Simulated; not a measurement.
This is a band-structure calculation with a plane-wave code on an ordered 8-atom cell of ScAlN₂ on the wurtzite lattice (P3m1); the level of theory is PBE. The cell was relaxed beforehand with r2SCAN.

The input:
```yaml
crystal:
  lattice:
    - [3.3038165594, 0.0, 0.0]
    - [-1.6519082797, 2.8611890699, 0.0]
    - [0.0, 0.0, 10.4416440093]
  atoms:
    - { symbol: Al, position: [0.3333333333, 0.6666666667, 0.0113015849] }
    - { symbol: Sc, position: [0.3333333333, 0.6666666667, 0.4832142953] }
    - { symbol: Al, position: [0.6666666667, 0.3333333333, 0.2392280915] }
    - { symbol: Sc, position: [0.6666666667, 0.3333333333, 0.7556622015] }
    - { symbol: "N", position: [0.3333333333, 0.6666666667, 0.1925396466] }
    - { symbol: "N", position: [0.3333333333, 0.6666666667, 0.6872180832] }
    - { symbol: "N", position: [0.6666666667, 0.3333333333, 0.4190571718] }
    - { symbol: "N", position: [0.6666666667, 0.3333333333, 0.9617789251] }
kpoints:
  mp_grid: { grid: [12, 12, 4] }
  band_path:
    path:
      - [[0.0, 0.0, 0.0], [0.5, -8.081521131502e-18, -3.635574419326e-18], [0.3333333333333, 0.3333333333333, -2.908459535455e-18], [0.0, 0.0, 0.0], [-8.189144434897e-36, 5.864821208862e-36, 0.5], [0.5, -8.026924252012e-18, 0.5], [0.3333333333333, 0.3333333333333, 0.5], [-8.189144434897e-36, 5.864821208862e-36, 0.5]]
      - [[0.5, -8.026924252012e-18, 0.5], [0.5, -8.081521131502e-18, -3.635574419326e-18]]
      - [[0.3333333333333, 0.3333333333333, 0.5], [0.3333333333333, 0.3333333333333, -2.908459535455e-18]]
    npoints: 10
hamiltonian:
  xc: pbe
scf:
  occupations: { method: fermi_dirac, width: 0.02 }
  n_extra_bands: 6
output:
  forces: true
  stress: true
  eigenvalues: true
```

Command: `dft run input.yaml --threads 4 --pin off --max-ram 6451MiB --backend cpu --events-out ev --progress --plain --runs-dir out`. It took 7.8 s on 4 threads of Arm Neoverse V2, with other jobs on the host; peak host memory 0.47 GiB.

The log, with set-up remarks and timings taken out:
```
Pseudopotential: Al, paw, valence charge 3, recommended cutoff 420 eV (normal)
Pseudopotential: Sc, paw, valence charge 11, recommended cutoff 420 eV (normal)
Pseudopotential: N, paw, valence charge 5, recommended cutoff 420 eV (normal)
Functional definition: PBE
Crystal: 8 atoms, lattice volume = 98.703 Å³
Basis set: ecut = 420 eV, 1967 PW (Γ)
Bands: 30, of which v1, the nominal top of the filled ones, is band 24 counted from 1 (23 counted from 0)
Symmetry: 6 space group operations
Space group: P3m1 (ITA 156)
k-points: 69 of 576 (time reversal used)
Free energy (F): -6894.075667 eV
Fermi energy:    9.348067 eV
--- Forces (eV/Å), atoms counted from 1 ---
  atom   1  Al      0.00000      0.00000    -0.10983
  atom   2  Sc      0.00000      0.00000      0.05783
  atom   3  Al      0.00000      0.00000    -0.11216
  atom   4  Sc      0.00000      0.00000      0.03909
  atom   5  N       0.00000      0.00000      0.09369
  atom   6  N       0.00000      0.00000    -0.03149
  atom   7  N       0.00000      0.00000      0.11417
  atom   8  N       0.00000      0.00000    -0.05141
--- Stress (GPa, compression-positive) ---
        2.713247       0.000000       0.000000
        0.000000       2.713247       0.000000
        0.000000       0.000000       2.704049
  P = ⅓ Tr σ = 2.7102 GPa (27.102 kbar)
--- Band table (eV; the first three rows and the last of 69) ---
  k-point 0: bands = […, 6.6222, 6.9174, 6.9174, 7.3708, 7.3708, 7.5359, 11.3051, 12.6449, 12.6449, 12.6839, …]
  k-point 1: bands = […, 6.6050, 6.9317, 6.9317, 7.3664, 7.3664, 7.4193, 11.4522, 12.6364, 12.6498, 12.6498, …]
  k-point 2: bands = […, 6.5876, 6.9451, 6.9451, 7.2923, 7.3620, 7.3620, 11.6273, 12.5454, 12.6548, 12.6548, …]
  k-point 68: bands = […, 6.0814, 6.6430, 7.0254, 7.2750, 7.3962, 7.7210, 10.9069, 11.3929, 12.2258, 12.2530, …]
```

The rows of the band table are 0: (0, 0, 0) = Γ, 1: (0, 0, 1/4), 2: (0, 0, -1/2) = A, 68: (1/3, 1/3, -1/2) = H.

Levels along the path, in eV from the valence top (v1 is the last filled band, c1 the first empty one):
```csv
point,distance (1/Å),v3,v2,v1,c1,c2,c3
Γ,0.00,-0.42,-0.42,-0.25,3.52,4.86,4.86
·,0.55,-0.90,-0.43,-0.16,3.71,4.83,4.84
M,1.10,-0.62,-0.37,-0.08,3.43,4.11,4.56
·,1.41,-0.65,-0.29,-0.07,3.43,3.96,4.52
K,1.73,-1.02,-0.16,0.00,3.12,3.61,4.57
·,2.37,-0.83,-0.51,-0.13,3.79,4.30,4.99
Γ,3.00,-0.42,-0.42,-0.25,3.52,4.86,4.86
·,3.15,-0.42,-0.42,-0.37,3.66,4.85,4.86
A,3.30,-0.50,-0.43,-0.43,3.84,4.76,4.87
·,3.85,-0.72,-0.48,-0.19,3.68,4.82,4.86
L,4.40,-0.51,-0.28,-0.14,3.27,4.26,4.71
·,4.72,-0.51,-0.37,-0.12,3.35,3.99,4.44
H,5.03,-0.51,-0.39,-0.07,3.12,3.60,4.44
·,5.67,-0.75,-0.62,-0.12,3.80,4.26,4.99
A,6.30,-0.50,-0.43,-0.43,3.84,4.76,4.87
L,6.30,-0.51,-0.28,-0.14,3.27,4.26,4.71
·,6.42,-0.55,-0.31,-0.12,3.32,4.21,4.64
·,6.57,-0.62,-0.37,-0.08,3.42,4.12,4.56
M,6.60,-0.62,-0.37,-0.08,3.43,4.11,4.56
H,6.60,-0.51,-0.39,-0.07,3.12,3.60,4.44
·,6.69,-0.66,-0.29,-0.05,3.12,3.61,4.48
·,6.84,-0.98,-0.17,-0.01,3.12,3.61,4.56
K,6.90,-1.02,-0.16,0.00,3.12,3.61,4.57
```

With PBE the gap is 3.12 eV and direct, at K. With the atoms held, the mean pressure is +2.71 GPa (compression positive). The largest force is 0.11 eV/Å.

Spin-unpolarised throughout. Whether this structure exists isn't addressed.
